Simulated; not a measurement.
An input:

```yaml
crystal:
  lattice:
    - [14.0, 0.0, 0.0]
    - [0.0, 14.4, 0.0]
    - [0.0, 0.0, 14.8]
  atoms:
    - { symbol: Lu, position: [0.5, 0.5, 0.5], spin: 1.0 }
  symmetry: { detect: false, time_reversal: true }
hamiltonian:
  xc: revpbe
  pseudopotentials:
    kind: paw
    paw:
      Lu: "pseudopotentials/Lu.paw"
basis:
  ecutwfc: 420
  fft_grid_basis: typed
kpoints:
  mp_grid: { grid: [1, 1, 1], shift: [0, 0, 0] }
magnetization:
  spin_polarized: true
scf:
  occupations: { method: fermi_dirac, width: 0.01 }
```

Terminal output

```
Engine: dft, x86_64-unknown-linux-gnu
Pseudopotentials: kind: paw
Pseudopotential: Lu, paw, valence charge 25, recommended cutoff 420 eV (normal) 
Functional definition: revPBE
  parameter kappa = 1.245
  parameter beta = 0.06672455060314922
  exchange = pbe_x(kappa = kappa, mu = beta*pi^2/3)
  correlation = pbe_c(beta = beta)
Crystal: 1 atoms, lattice volume = 2983.680 Å³
Basis set: ecut = 420 eV, 58327 PW (Γ)
Bands: 17, of which v1, the nominal top of the filled ones, is band 13 counted from 1 (12 counted from 0)
Symmetry: 1 space group operations
k-points: 1
Non-local potential: Lu, projectors of the file, l = 0: 3, l = 1: 2, l = 2: 2, l = 3: 3
PAW form: soft (Blöchl's): semilocal exchange-correlation on the pseudo side does not see the compensation charge
PAW frozen core: Lu, regenerated for the run's functional, and the local potential with it (the file was generated under x = pbe(κ = 0.804, μ = 0.2195149727645171), c = pbe(β = 0.06672455060314922))
PAW one-centre angular grid: Lu, 590 points (default); XC on 64 Gauss nodes
Initial density: superposition of atomic densities (neutral atoms: chi_scale 0, normalization atom)
Starting moments: Σ|m| = 1 μB on 1 of 1 site
Initial wavefunctions: pseudopotential atomic-orbital guess
Functional: x = revpbe(κ = 1.245, μ = 0.2195149727645171), c = pbe(β = 0.06672455060314922)
iter 1 solved again at ethr=2.74e-4 eV; its pass at ethr=3.10e-3 eV (dr2=6.84e-2 eV) is discarded
SCF iter   1: F=—  HF=-14737.136908 eV  |F-HF|=—  |Δ(HF+E_count)|=         —  Δρ=2.09e-3 (↑2.09e-3 ↓8.34e-4)  dr2=6.87e-2  dr2_m=3.63e-2  M=1.000 μB ∫|m|=1.001 μB  β_m=0.30  ethr=2.74e-4  ⟨swp⟩=1.0  Hψ=440  notcnv=0
Mixer restart at iter 1: flushing history
automatic band count: the SCF goes on with 21 bands, as 17 were too few: the levels above may hold too much charge
spin=Collinear: Resta preconditioning applied to the charge; magnetization (m = ρ↑ − ρ↓) channel mixes plain (no charge-response kernel on spin).
SCF iter   2: F=—  HF=-14737.182722 eV  |F-HF|=—  |Δ(HF+E_count)|=   4.58e-2  Δρ=1.56e-3 (↑1.56e-3 ↓4.71e-4)  dr2=3.32e-2  dr2_m=2.03e-2  M=1.000 μB ∫|m|=1.003 μB  β_m=0.60  ethr=2.74e-4  ⟨swp⟩=4.5  Hψ=82  notcnv=0
SCF iter   3: F=—  HF=-14737.310944 eV  |F-HF|=—  |Δ(HF+E_count)|=         —  Δρ=2.80e-3 (↑2.80e-3 ↓3.69e-4)  dr2=2.27e-1  dr2_m=5.36e-2  M=1.000 μB ∫|m|=1.023 μB  β_m=1.00  ethr=1.33e-4  ⟨swp⟩=3.5  Hψ=113  notcnv=0  defer=1  κ⁻¹=1.0e0(r=1)
SCF iter   4: F=—  HF=-14737.339688 eV  |F-HF|=—  |Δ(HF+E_count)|=   2.87e-2  Δρ=7.27e-4 (↑5.66e-4 ↓7.27e-4)  dr2=4.56e-2  dr2_m=2.06e-3  M=1.000 μB ∫|m|=1.122 μB  β_m=0.60  ethr=2.00e-4  ⟨swp⟩=4.0  Hψ=109  notcnv=0  defer=1
SCF iter   5: F=—  HF=-14737.332638 eV  |F-HF|=—  |Δ(HF+E_count)|=   7.05e-3  Δρ=3.81e-4 (↑3.46e-4 ↓3.81e-4)  dr2=7.01e-3  dr2_m=1.71e-3  M=1.000 μB ∫|m|=1.180 μB  β_m=0.58  ethr=1.82e-4  ⟨swp⟩=4.0  Hψ=120  notcnv=0  defer=2
SCF iter   6: F=—  HF=-14737.334851 eV  |F-HF|=—  |Δ(HF+E_count)|=   2.21e-3  Δρ=1.81e-4 (↑1.53e-4 ↓1.81e-4)  dr2=4.84e-4  dr2_m=6.61e-4  M=1.000 μB ∫|m|=1.213 μB  β_m=0.66  ethr=2.80e-5  ⟨swp⟩=3.0  Hψ=113  notcnv=0  defer=2
SCF iter   7: F=—  HF=-14737.339044 eV  |F-HF|=—  |Δ(HF+E_count)|=   4.19e-3  Δρ=1.18e-4 (↑8.69e-5 ↓1.18e-4)  dr2=2.08e-4  dr2_m=2.58e-4  M=1.000 μB ∫|m|=1.248 μB  β_m=0.83  ethr=1.94e-6  ⟨swp⟩=4.0  Hψ=93  notcnv=0  defer=2
SCF iter   8: F=—  HF=-14737.341764 eV  |F-HF|=—  |Δ(HF+E_count)|=   2.72e-3  Δρ=2.95e-5 (↑2.77e-5 ↓2.95e-5)  dr2=1.89e-5  dr2_m=1.91e-5  M=1.000 μB ∫|m|=1.297 μB  β_m=0.83  ethr=8.33e-7  ⟨swp⟩=4.0  Hψ=106  notcnv=0  defer=2
SCF iter   9: F=—  HF=-14737.341976 eV  |F-HF|=—  |Δ(HF+E_count)|=   2.12e-4  Δρ=4.72e-6 (↑4.72e-6 ↓3.38e-6)  dr2=1.25e-6  dr2_m=2.39e-7  M=1.000 μB ∫|m|=1.313 μB  β_m=0.81  ethr=7.55e-8  ⟨swp⟩=3.0  Hψ=85  notcnv=0  defer=2
SCF iter  10: F=—  HF=-14737.341978 eV  |F-HF|=—  |Δ(HF+E_count)|=   2.79e-6  Δρ=2.35e-6 (↑2.35e-6 ↓2.12e-6)  dr2=1.11e-6  dr2_m=1.58e-8  M=1.000 μB ∫|m|=1.315 μB  β_m=0.63  ethr=4.99e-9  ⟨swp⟩=2.0  Hψ=65  notcnv=0  defer=2
SCF iter  11: F=—  HF=-14737.341978 eV  |F-HF|=—  |Δ(HF+E_count)|=   2.11e-7  Δρ=6.31e-7 (↑6.31e-7 ↓3.34e-7)  dr2=9.84e-9  dr2_m=3.85e-9  M=1.000 μB ∫|m|=1.315 μB  β_m=0.71  ethr=4.45e-9  ⟨swp⟩=2.5  Hψ=63  notcnv=0  defer=2
SCF iter  12: F=—  HF=-14737.341978 eV  |F-HF|=—  |Δ(HF+E_count)|=   1.35e-8  Δρ=3.16e-7 (↑3.16e-7 ↓1.12e-7)  dr2=1.78e-9  dr2_m=9.51e-10  M=1.000 μB ∫|m|=1.315 μB  β_m=0.86  ethr=3.93e-11  ⟨swp⟩=1.0  Hψ=117  notcnv=0
SCF iter  13: F=-14737.341978 eV  HF=-14737.341978 eV  |F-HF|=1.49e-10  |Δ(HF+E_count)|=   4.58e-9  Δρ=2.00e-7 (↑2.00e-7 ↓6.24e-8)  dr2=1.20e-9  dr2_m=3.06e-10  M=1.000 μB ∫|m|=1.315 μB  ethr=7.13e-12  ⟨swp⟩=3.0  Hψ=94  notcnv=0
SCF 1 converged in 13 iterations: F = -14737.341978 eV  dr2 = 1.20e-9
iteration 13: the least curvature of the free energy that was read at this close is 0.004 (0.123 in the run's own bands): near zero (its residual is 0.002), and the free energy falls along no way that was tried (none was if the reading's last walks met no value under 0.05)
SCF converged after 13 iterations
Magnetization: 1.0000 μB (13.0000 up, 12.0000 down)
Absolute magnetization: 1.3284 μB (∫|ρ↑−ρ↓|, with the PAW one-centre terms)
Spin contamination: 0.0587 ħ² per cell (⟨S²⟩ above its minimum at these occupations)
Per-site moments (μB) at R_I (Å): [(0.9995059517396984, 5.775)]
Free energy (F): -14737.341978 eV
Harris-Foulkes:  -14737.341978 eV  (|F-HF|=1.49e-10)
Internal energy: -14737.341978 eV  (E = F + TS)
E sigma→0 (E₀):  -14737.341978 eV
Fermi energy:    -1.809292 eV
--- Per-component energies (eV) ---
  E_band       = -450.346915
  E_kinetic    = 410.283887
  E_local      = -12947.497585  (includes V_loc(G=0)·N_el)
  E_nonlocal   = 580.724395
  E_hartree    = 5702.958362
  E_xc         = -213.069249
  E_vxc        = -250.608456  (∫ρ·V_xc dr)
  E_paw        = -7384.460776  (= ΣΔE_a)
  E_vpaw       = 350.834075  (= ΣTr[D̂ρ^β])
  E_aug_tail   = 0.000036  (compensation charges beyond the density's cutoff)
  E_ewald      = -886.166123
  E_core_change = -0.114926  (= ΣΔE_core)
  E_smearing   = -0.000000  (= −TS)
  E_closure    = -0.000000  (closes the sum)
  Σ components = -14737.341978   (vs F -14737.341978, Δ=0.00e0)
--- Band table (eV) ---
  k-point 0 ↑: bands = ["-60.7602", "-31.5933", "-31.3745", "-31.3745", "-9.4592", "-9.4334", "-9.4334", "-9.3594", "-9.3566", "-9.2218", "-9.2218", "-4.4883", "-2.0662", "-1.5480", "-1.5353", "-1.5351", "-1.2533", "-1.2288", "-1.2266", "-1.0522", "-0.2130"]
  k-point 0 ↓: bands = ["-60.5519", "-31.5477", "-30.9278", "-30.9278", "-9.4239", "-9.4038", "-9.4038", "-9.3615", "-9.2594", "-9.1215", "-9.1215", "-4.1538", "-1.4065", "-1.3539", "-1.3539", "-1.2424", "-0.9956", "-0.7686", "-0.7652", "-0.6042", "-0.1050"]
```

Launched by

```sh
dft run input.yaml --threads 4 --pin off --max-ram 8192MiB --backend cpu --events-out ev --progress --plain --runs-dir out
```

On 4 threads of Intel(R) Xeon(R) Platinum 8375C CPU @ 2.90GHz (Ice Lake) (shared host) this took about 26 s of wall time and 92 s of CPU time, with 1.7 GiB at the peak.
